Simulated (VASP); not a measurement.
LuN, 2 atoms in the cell. It takes space group Fm-3m (No. 225, cubic). Conventional cell: a = 4.709 Å, b = 4.709 Å, c = 4.709 Å, α = 90.00°, β = 90.00°, γ = 90.00°. N (site symmetry m-3m) has 6 Lu at 2.35 Å as nearest neighbours. Around Lu (site symmetry m-3m) lie 6 N at 2.35 Å. The cell was built by a generator and needn't be a form met in nature.

```yaml
Program: VASP 6.6.1
Task: single point
Functional: PBEsol
Potentials_or_basis: VASP PAW PBE potentials, release 64 (N, Lu)
Cutoff: 520 eV
k_mesh: 9 × 9 × 9
Occupations: fermi-dirac, width 0.015 eV
Spin: no spin polarisation
Dipole_correction: no
Further_INCAR_settings: ALGO = Normal; EDIFF = 1e-06; NBANDS = 22
```

Potentials or basis: VASP PAW PBE potentials, release 64 (N, Lu).

Launch:

```sh
$ cat potpaw_PBE.64/N/POTCAR potpaw_PBE.64/Lu/POTCAR > POTCAR
$ mpirun -np 1 vasp_std > vasp.out
```

Hardware: 1 thread of AMD EPYC 7571 (shared host).

Question: How long does it take, and how much memory?

Answer: Wall time 65 s on 1 thread of AMD EPYC 7571, with other jobs on the host, peak memory 0.15 GiB. Counts: scf iterations 12, k points 35.
